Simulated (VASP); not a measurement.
# Te2Pt (P-3m1) in VASP: settings compared

Aim: see how the results for Te2Pt move with the level of theory and the settings. Levels: PBE, r2SCAN. Tasks: relaxation of cell and atoms, single point.

Everything below comes from runs of VASP 6.6.1. Logs are shortened: lines on timing, memory, paths and dates and some standing lists are left out, and cuts for length are marked.

## 1. Starting point

Symmetry: P-3m1, No. 164, trigonal system. Conventional cell: a = 4.080 Å, b = 4.080 Å, c = 5.450 Å, α = 90.00°, β = 90.00°, γ = 120.00°. Te (site symmetry 3m) is surrounded by 3 Pt at 2.72 Å. Pt (site symmetry -3m) is surrounded by 6 Te at 2.72 Å.

The cell was built by a generator and needn't be a form met in nature.

## 2. Relaxation of cell and atoms, PBE

INCAR reads:

```
PREC = Accurate ; ENCUT = 520
EDIFF = 1E-6 ; ISMEAR = 0
SIGMA = 0.1 ; LREAL = F
LASPH = T ; NELM = 120
ALGO = Normal ; ISIF = 3
LWAVE = F ; LCHARG = F
GGA = PE ; IBRION = 2
NSW = 90 ; EDIFFG = -0.01
KPAR = 8
```

KPOINTS reads:

```
Automatic mesh
0
Gamma
  10 10 6
```

POSCAR reads:

```
Te2Pt
1.0
    4.0798338800      0.0000000000      0.0000000000
   -2.0399169400      3.5332397800      0.0000000000
    0.0000000000      0.0000000000      5.4500000000
Te Pt
2 1
Direct
    0.6666666700      0.3333333300      0.7500917400
    0.3333333300      0.6666666700      0.2499082600
    0.0000000000      0.0000000000      0.0000000000
```

Potentials or basis: VASP PAW PBE potentials, release 64 (Te, Pt).

Command:

```sh
cat potpaw_PBE.64/Te/POTCAR potpaw_PBE.64/Pt/POTCAR > POTCAR
mpirun -np 8 vasp_std > vasp.out
```

OUTCAR:

```text
PREC = Accurate
   ENCUT = 520
   EDIFF = 1E-6
   ISMEAR = 0
   LREAL = F
   LASPH = T
   NELM = 120
   ISIF = 3
   GGA = PE
   IBRION = 2
   NSW = 90
   EDIFFG = -0.01

 ion  position               nearest neighbor table
   1  0.667  0.333  0.750-   3 2.72   3 2.72   3 2.72   2 3.60   2 3.60   2 3.60   2 3.60   2 3.60
                             2 3.60
   2  0.333  0.667  0.250-   3 2.72   3 2.72   3 2.72   1 3.60   1 3.60   1 3.60   1 3.60   1 3.60
                             1 3.60
   3  0.000  0.000  0.000-   1 2.72   2 2.72   2 2.72   1 2.72   1 2.72   2 2.72

  LATTYP: Found a hexagonal cell.
 ALAT       =     4.0798338800
 C/A-ratio  =     1.3358387033

  Lattice vectors:

 A1 = (   4.0798338800,   0.0000000000,   0.0000000000)
 A2 = (  -2.0399169400,   3.5332397800,   0.0000000000)
 A3 = (   0.0000000000,   0.0000000000,   5.4500000000)

Analysis of symmetry for initial positions (statically):
=====================================================================
 Subroutine PRICEL returns:
 Original cell was already a primitive cell.

 Routine SETGRP: Setting up the symmetry group for a
 hexagonal supercell.

 Subroutine GETGRP returns: Found 12 space group operations
 (whereof 12 operations were pure point group operations)
 out of a pool of 24 trial point group operations.

The static configuration has the point symmetry D_3d.

Analysis of symmetry for dynamics (positions and initial velocities):
=====================================================================
 Subroutine PRICEL returns:
 Original cell was already a primitive cell.

 Routine SETGRP: Setting up the symmetry group for a
 hexagonal supercell.

 Subroutine GETGRP returns: Found 12 space group operations
 (whereof 12 operations were pure point group operations)
 out of a pool of 24 trial point group operations.

The dynamic configuration has the point symmetry D_3d.

 Subroutine INISYM returns: Found 12 space group operations
 (whereof 12 operations are pure point group operations),
 and found     1 'primitive' translations

----------------------------------------------------------------------------------------

                                     Primitive cell

  volume of cell :      78.5619

  direct lattice vectors                    reciprocal lattice vectors
     4.079833880  0.000000000  0.000000000     0.245108019  0.141513181  0.000000000
    -2.039916940  3.533239780  0.000000000     0.000000000  0.283026362  0.000000000
     0.000000000  0.000000000  5.450000000     0.000000000  0.000000000  0.183486239

  length of vectors
     4.079833880  4.079833877  5.450000000     0.283026362  0.283026362  0.183486239

  position of ions in fractional coordinates (direct lattice)
     0.666666670  0.333333330  0.750091740
     0.333333330  0.666666670  0.249908260
     0.000000000  0.000000000  0.000000000

  ion indices of the primitive-cell ions
   primitive index   ion index
                 1           1
                 2           2
                 3           3

----------------------------------------------------------------------------------------

 KPOINTS: Automatic mesh

Automatic generation of k-mesh.
 Grid dimensions read from file:
 generate k-points for:   10   10    6

 Generating k-lattice:

  Cartesian coordinates                     Fractional coordinates (reciprocal lattice)
     0.024510802  0.014151318  0.000000000     0.100000000  0.000000000  0.000000000
     0.000000000  0.028302636  0.000000000     0.000000000  0.100000000  0.000000000
     0.000000000  0.000000000  0.030581040     0.000000000  0.000000000  0.166666667

  Length of vectors
     0.028302636  0.028302636  0.030581040

  Shift w.r.t. Gamma in fractional coordinates (k-lattice)
     0.000000000  0.000000000  0.000000000

 Subroutine IBZKPT returns following result:
 ===========================================

 Found     72 irreducible k-points:

 Following reciprocal coordinates:
            Coordinates               Weight
  0.000000  0.000000  0.000000      1.000000
  0.100000  0.000000  0.000000      6.000000
  0.200000  0.000000  0.000000      6.000000
  0.300000  0.000000  0.000000      6.000000
  0.400000  0.000000  0.000000      6.000000
  0.500000 -0.000000  0.000000      3.000000
[... 16 lines left out ...]
  0.000000  0.400000  0.166667      6.000000
  0.500000 -0.000000  0.166667      6.000000
 [... further k-points ...]
   k-points           NKPTS =     72   k-points in BZ     NKDIM =     72   number of bands    NBANDS=     15
   number of dos      NEDOS =    301   number of ions     NIONS =      3
   total plane-waves  NPLWV =  37800
   dimension x,y,z NGX =    30 NGY =   30 NGZ =   42
   dimension x,y,z NGXF=    60 NGYF=   60 NGZF=   84
   ions per type =               2   1
   NGX,Y,Z   is equivalent  to a cutoff of  12.22, 12.22, 12.81 a.u.
   NGXF,Y,Z  is equivalent  to a cutoff of  24.45, 24.45, 25.62 a.u.
 SYSTEM =  unknown system
   PREC   = accura    normal or accurate (medium, high low for compatibility)
   ISTART =      0    job   : 0-new  1-cont  2-samecut
   ICHARG =      2    charge: 1-file 2-atom 10-const
   ISPIN  =      1    spin polarized calculation?
   LNONCOLLINEAR =      F non collinear calculations
   LSORBIT =      F    spin-orbit coupling
   LASPH  =      T    aspherical Exc in radial PAW
   ENCUT  =  520.0 eV  38.22 Ry    6.18 a.u.   7.59  7.59 10.13*2*pi/ulx,y,z
   NELM   =    120;   NELMIN=  2; NELMDL= -5     # of ELM steps
   EDIFF  = 0.1E-05   stopping-criterion for ELM
   LREAL  =      F    real-space projection
   EDIFFG = -.1E-01   stopping-criterion for IOM
   NSW    =     90    number of steps for IOM
   IBRION =      2    ionic relax: 0-MD 1-quasi-New 2-CG
   NFREE  =      1    steps in history (QN), initial steepest desc. (CG)
   ISIF   =      3    stress and relaxation
   ISYM   =      2    0-nonsym 1-usesym 2-fastsym
   POTIM  = 0.5000    time-step for ionic-motion
   TEBEG  =    0.0;   TEEND  =   0.0 temperature during run
   PSTRESS=    0.0 pullay stress
   NELECT =      22.0000    total number of electrons
   NUPDOWN=      -1.0000    fix difference up-down
   EMIN   =  10.00;   EMAX   =-10.00  energy-range for DOS
   EFERMI =   0.00;   METHOD = LEGACY
   ISMEAR =     0;   SIGMA  =   0.10  broadening in eV -4-tet -1-fermi 0-gaus
   EFERMI_NEDOS =   21; number of points for ismear=-14 and -15
   IALGO  =     38    algorithm
   IMIX   =      4    mixing-type and parameters
     AMIX     =   0.40;   BMIX     =  1.00
     AMIX_MAG =   1.60;   BMIX_MAG =  1.00
  volume/ion in A,a.u.               =      26.19       176.72
  Fermi-wavevector in a.u.,A,eV,Ry     =   1.071055  2.024000 15.608037  1.147158
  Thomas-Fermi vector in A             =   2.206784
   LORBIT       =      0    0 simple, 1 ext, 2 COOP (PROOUT), +10 PAW based schemes
   GGA     = PE    functional components
   LHFCALC =     F    Hartree Fock is set to
   AEXX    =    0.0000 exact exchange contribution
   IVDW    =     0    specifies the selected vdW correction
   LEPSILON=     F    determine dielectric tensor
   LRPA    =     F    only Hartree local field effects (RPA)
 conjugate gradient relaxation of ions
 non-spin polarized calculation
 Gauss-broadening in eV      SIGMA  =   0.10
  energy-cutoff  :      520.00
  volume of cell :       78.56
 maximum number of plane-waves:      2163
   NGX = 15   NGY = 15   NGZ = 21

--------------------------------------- Ionic step        1  -------------------------------------------

 number of electron      21.9999996 magnetization

 Free energy of the ion-electron system (eV)
  ---------------------------------------------------
  ext. energy  EPLUGINS =         0.00000000
  ---------------------------------------------------
  free energy    TOTEN  =       -13.57335827 eV

  energy without entropy =      -13.56801812  energy(sigma->0) =      -13.57068820

------------------------ aborting loop because EDIFF is reached ----------------------------------------

  FORCE on cell =-STRESS in cart. coord.  units (eV):
  Direction    XX          YY          ZZ          XY          YZ          ZX
  --------------------------------------------------------------------------------------
  -------------------------------------------------------------------------------------
  Total        0.0900890      0.0900890     -0.0551640      0.0000000     -0.0000000      0.0000000
  in kB        1.8372585      1.8372585     -1.1250042      0.0000000     -0.0000000      0.0000000
  external PRESSURE =       0.8498376 kB  Pullay stress =       0.0000000 kB
[... 92 lines left out ...]
  FREE ENERGIE OF THE ION-ELECTRON SYSTEM (eV)
  ---------------------------------------------------
  free  energy   TOTEN  =       -13.5735626668 eV

  energy  without entropy=      -13.5681871237  energy(sigma->0) =      -13.57087490

[... ionic steps 4 to 8 ...]

--------------------------------------- Ionic step        9  -------------------------------------------

 number of electron      21.9999998 magnetization

------------------------ aborting loop because EDIFF is reached ----------------------------------------
[... 69 lines left out ...]
--------------------------------------- Ionic step       11  -------------------------------------------

 number of electron      21.9999998 magnetization

 Free energy of the ion-electron system (eV)
  ---------------------------------------------------
  ext. energy  EPLUGINS =         0.00000000
  ---------------------------------------------------
  free energy    TOTEN  =       -13.57509716 eV

  energy without entropy =      -13.56957280  energy(sigma->0) =      -13.57233498

 E-fermi :   7.8816     XC(G=0): -10.2390

 val. band max:        7.8579038180   @ k =  -0.2000   0.5000   0.1667
 cond. band min:       7.9081192847   @ k =   0.1000   0.0000   0.1667
 fundamental gap:      0.0502154667
 Fermi energy:         7.8815726517

 k-point     1 :       0.0000    0.0000    0.0000
  band No.  band energies     occupation
      1      -5.7494      2.00000
      2      -2.7326      2.00000
      3       1.5246      2.00000
      4       2.4183      2.00000
      5       2.4183      2.00000
      6       4.3036      2.00000
      7       4.3036      2.00000
      8       5.3394      2.00000
      9       7.4030      2.00000
     10       7.4030      2.00000
     11       8.9664      0.00000
     12       8.9664      0.00000
     13       9.1812      0.00000
     14      10.7861      0.00000
[... 401 lines left out ...]
      2      -3.6487      2.00000
      3       1.3854      2.00000
      4       2.9469      2.00000
      5       3.0681      2.00000
      6       4.0780      2.00000
      7       4.5705      2.00000
      8       4.6054      2.00000
      9       4.6968      2.00000
     10       4.9090      2.00000
     11       5.6632      2.00000
     12       8.6214      0.00000
     13       9.7102      0.00000
     14      11.2878      0.00000
     15      12.2741      0.00000

 [... further k-points ...]
[... 5 lines left out ...]
  --------------------------------------------------------------------------------------
  -------------------------------------------------------------------------------------
  Total       -0.0166922     -0.0166922      0.0103655      0.0000000      0.0000000     -0.0000000
  in kB       -0.3442389     -0.3442389      0.2137651      0.0000000      0.0000000     -0.0000000
  external PRESSURE =      -0.1582375 kB  Pullay stress =       0.0000000 kB
[... 18 lines left out ...]
  FREE ENERGIE OF THE ION-ELECTRON SYSTEM (eV)
  ---------------------------------------------------
  free  energy   TOTEN  =       -13.5750971639 eV

  energy  without entropy=      -13.5695728050  energy(sigma->0) =      -13.57233498

 reached required accuracy - stopping structural energy minimisation
```

It took 3 min on 8 MPI ranks of Intel Xeon Platinum 8375C at 2.90GHz (Ice Lake), shared host; peak memory 0.26 GiB.

Results:

- Free energy: -13.5751 eV
- Relaxed volume: 25.90 Å³/atom
- Relaxed cell: a = 4.089 Å, b = 4.089 Å, c = 5.366 Å, α = 90.00°, β = 90.00°, γ = 120.00°
- Space group after relaxing (to 0.05 Å): P-3m1 (No. 164)
- Energy gained by relaxing: 0.6 meV/atom
- Ionic steps: 11
- Pressure after relaxing: 0.0 GPa
- Largest force after relaxing: 0.009 eV/Å
- Band gap on the k mesh: none (metal or under the smearing width)

Forces on the atoms (eV/Å):
```
Te   0.000  0.000 -0.009
Te   0.000  0.000  0.009
Pt   0.000  0.000  0.000
```

Step by step:
```csv
step,energy change (eV),largest force (eV/Å),pressure (GPa),volume (Å³)
1,0.0000,0.0490,0.08,78.56
2,-0.0002,0.0116,-0.26,78.72
3,-0.0002,0.0184,-0.23,78.69
4,-0.0004,0.0174,-0.21,78.62
5,-0.0010,0.0148,-0.25,78.42
6,-0.0015,0.0081,-0.20,78.00
7,-0.0016,0.0052,-0.20,77.85
8,-0.0015,0.0447,0.31,77.43
9,-0.0017,0.0221,0.06,77.67
10,-0.0017,0.0204,0.02,77.69
11,-0.0017,0.0088,-0.02,77.69
```

Final structure:
```
CELL_PARAMETERS angstrom
4.08891 0.00000 0.00000
-2.04445 3.54110 0.00000
0.00000 0.00000 5.36561
ATOMIC_POSITIONS crystal
Te 0.66667 0.33333 0.74660
Te 0.33333 0.66667 0.25340
Pt 0.00000 0.00000 0.00000
```

The run has no spin-orbit coupling, so splittings on Pt, Te are missing.

## 3. Relaxation of cell and atoms, PBE

This run uses another cell than the first one, of 25.90 Å³/atom, 0.989 times its volume.

INCAR reads:

```
PREC = Accurate ; ENCUT = 520
EDIFF = 1E-7 ; ISMEAR = 0
SIGMA = 0.1 ; LREAL = F
LASPH = T ; NELM = 120
ALGO = Normal ; ISIF = 3
LWAVE = F ; LCHARG = F
GGA = PE ; IBRION = 2
NSW = 60 ; EDIFFG = -0.005
POTIM = 0.3 ; KPAR = 8
```

KPOINTS is that of step 2.

POSCAR reads:

```
Te2Pt                                   
1.0
    4.0889058397     -0.0000000000      0.0000000000
   -2.0444529199      3.5410963276     -0.0000000000
    0.0000000000     -0.0000000000      5.3656101845
  Te              Pt            
     2     1
Direct
     0.6666666699999979    0.3333333300000021    0.7466045439078289
     0.3333333300000021    0.6666666699999979    0.2533954560921713
     0.0000000000000000    1.0000000000000000    0.0000000000000000
```

Potentials or basis: VASP PAW PBE potentials, release 64 (Te, Pt).

Command:

```sh
cat potpaw_PBE.64/Te/POTCAR potpaw_PBE.64/Pt/POTCAR > POTCAR
mpirun -np 8 vasp_std > vasp.out
```

It took 54 s on 8 MPI ranks of Intel Xeon Platinum 8375C at 2.90GHz (Ice Lake), shared host; peak memory 0.25 GiB.

It converged, with:

* Free energy: -13.5749 eV
* Relaxed volume: 25.89 Å³/atom
* Relaxed cell: a = 4.087 Å, b = 4.087 Å, c = 5.368 Å, α = 90.00°, β = 90.00°, γ = 120.00°
* Space group after relaxing (to 0.05 Å): P-3m1 (No. 164)
* Energy gained by relaxing: 0.0 meV/atom
* Ionic steps: 3
* Pressure after relaxing: 0.0 GPa
* Largest force after relaxing: 0.003 eV/Å
* Band gap on the k mesh: none (metal or under the smearing width)

Forces on the atoms (eV/Å):
```
Te   0.000  0.000 -0.003
Te   0.000  0.000  0.003
Pt   0.000  0.000  0.000
```

Final structure:
```
Te Pt
1.0
     4.08719    0.00000    0.00000
    -2.04360    3.53961    0.00000
     0.00000    0.00000    5.36782
Te Pt
2 1
Direct
  0.66667 0.33333 0.74646
  0.33333 0.66667 0.25354
  0.00000 0.00000 0.00000
```

Levels at points of the mesh, in eV from the Fermi level:
| k point | band 8 | band 9 | band 10 | band 11 | band 12 | band 13 | band 14 | band 15 |
| --- | --- | --- | --- | --- | --- | --- | --- | --- |
| (0.00, 0.00, 0.00) | -2.55 | -0.47 | -0.47 | 1.09 | 1.09 | 1.30 | 2.91 | 3.95 |
| (0.50, 0.00, 0.00) | -3.25 | -3.25 | -3.17 | -2.77 | 0.21 | 2.34 | 3.69 | 5.23 |
| (0.00, 0.00, 0.50) | -2.20 | -1.47 | -1.04 | -1.04 | 2.09 | 2.09 | 4.13 | 5.11 |
| (0.50, 0.00, 0.50) | -3.25 | -3.08 | -2.32 | -0.76 | 0.58 | 1.26 | 3.95 | 4.36 |

The run has no spin-orbit coupling, so splittings on Pt, Te are missing.

(Continued in part 2 of 2.)
